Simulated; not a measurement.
Level: PBE, with U_eff = 3.87 eV on Nb d (all-electron-ortho-atomic projectors), spin-orbit coupling; 420 eV; 6×6×6 Γ-centred mesh; fermi-dirac occupations (width 0.1 eV); the program, fixed geometry.

Computed maps in the lattice plane spanned by a (left to right, 4.65 Å, 14 points from zero) and b (bottom to top, 3.34 Å, 10 points from zero), 90° apart, at height 0.000 along c. The fields are smooth PAW ones with compensation charges, not the true ones near nuclei.

Valence density. Digits on a logarithmic scale: 0 up to 0.03 e/Å³, each further digit a factor of 1.6, 9 from 1.3 e/Å³ up:
```
33455666665543
55667666667665
67777766677777
78757766677578
88605766675068
78757766677578
67777766677777
55667666667665
33455666665543
23345566655433
```

ELF less spin currents. Ten even steps from '0' (0.00) to '9' (0.91):
```
11355444445531
35788743478875
77789853589877
99202653562029
99100453540019
99202653562029
77789853589877
35788743478875
11355444445531
00123344433210
```

**Question.** The cell is NbPS. Which atoms lie within 0.2 Å of this plane, and where (fractions of a and b)?

**Answer.** P at (0.22, 0.50), P at (0.78, 0.50). The whole cell:
```
Nb P S
1.0
     0.00000    0.00000    4.65333
     3.34160    0.00000    0.00000
     1.67080    5.95059   -2.32667
Nb P S
2 2 2
Direct
  0.61880 0.88120 0.23760
  0.38120 0.11880 0.76240
  0.22100 0.50000 0.00000
  0.77900 0.50000 0.00000
  0.21100 0.78900 0.42200
  0.78900 0.21100 0.57800
```

The state carries no moments; the state need not be the lowest.

Origin: a known structure type with other elements, at an estimated volume, so it need not be a known compound. Caveats: started without moments under time reversal, so no moment could form; the k mesh is coarse if the cell is a metal; atoms or cell far from equilibrium.

Cost: the run behind this (6 atoms in its input) took 3.8 min of wall time on 2 threads (processor not recorded). The program was a development build.
